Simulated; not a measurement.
Method: DFT PBE, scalar-relativistic, plane waves, PAW. All cells share a 420 eV cutoff and Γ-centred k meshes spaced at most about 0.3 Å⁻¹ (about 0.25 or finer for metals, 2π included). Spin is collinear in cells that carry moments; the others ran without spin or lost their moments.

Each guess is relaxed in cell and atoms at zero pressure, on a coarse mesh first where it starts far from rest and then on a converged one. The steps can't lower the symmetry of the start, but it can rise. Energies are static (0 K, no zero-point motion).

Two unrelaxed guesses for BeZn2S2O:

A.

```
Be Zn S O
1.0
     5.79786    0.00000    0.00000
    -2.89893    5.02109    0.00000
     0.00000    0.00000    7.82172
Be Zn S O
2 4 4 2
Direct
  0.00000 0.00000 0.60159
  0.00000 0.00000 0.39841
  0.33333 0.66667 0.67891
  0.66667 0.33333 0.67891
  0.66667 0.33333 0.32109
  0.33333 0.66667 0.32109
  0.50000 0.00000 0.50000
  0.00000 0.50000 0.50000
  0.50000 0.50000 0.50000
  0.00000 0.00000 0.00000
  0.00000 0.00000 0.23162
  0.00000 0.00000 0.76838
```

B.

```
Be Zn S O
1.0
     3.78127    0.00000    0.00000
     0.00000    3.78127    0.00000
     0.00000    0.00000    6.30113
Be Zn S O
1 2 2 1
Direct
  0.00000 0.00000 0.00000
  0.00000 0.50000 0.00000
  0.50000 0.00000 0.00000
  0.00000 0.00000 0.72022
  0.00000 0.00000 0.27978
  0.50000 0.50000 0.00000
```

Question: Do they relax into the same structure? If not, which is lower?

Answer: No. B ends lower, by 300 meV/atom. A: P6/mmm at 19.0 Å³/atom → P6/mmm at 31.4 Å³/atom; B: P4/mmm at 15.0 Å³/atom → P4/mmm at 24.4 Å³/atom. Counting O or S atoms around Be and Zn (for each partner element, those within 1.25 times its shortest distance or 1.15 times the sum of covalent radii, where it is the nearest in units of that sum or under 1.3), the end of A has Be 1, Zn 3 and the end of B has Be 2, Zn 6. End of A. Conventional cell: a = 7.212 Å, c = 8.363 Å. Around Be lies 1 O at 1.45 Å; Zn has 3 S at 2.44 Å and 1 Zn at 2.55 Å; S on a site of symmetry mmm is surrounded by 4 Zn at 2.44 Å; O has 1 Be at 1.45 Å and 1 S at 1.73 Å; 1 more site not described. End of B. Conventional cell: a = 4.345 Å, c = 7.760 Å. Around Be lie 2 S at 1.82 Å and 4 Zn at 2.17 Å; Zn is surrounded by 2 Be at 2.17 Å, 2 O at 2.17 Å and 4 S at 2.83 Å; S has 1 Be at 1.82 Å; O is surrounded by 4 Zn at 2.17 Å.

Ends held by symmetry can be saddle points. No dispersion correction is applied, so the spacing and binding between layers, chains or molecules are poorly described (P4/mmm, P6/mmm), and this can change margins and order among such cells. Another magnetic order may lie lower.
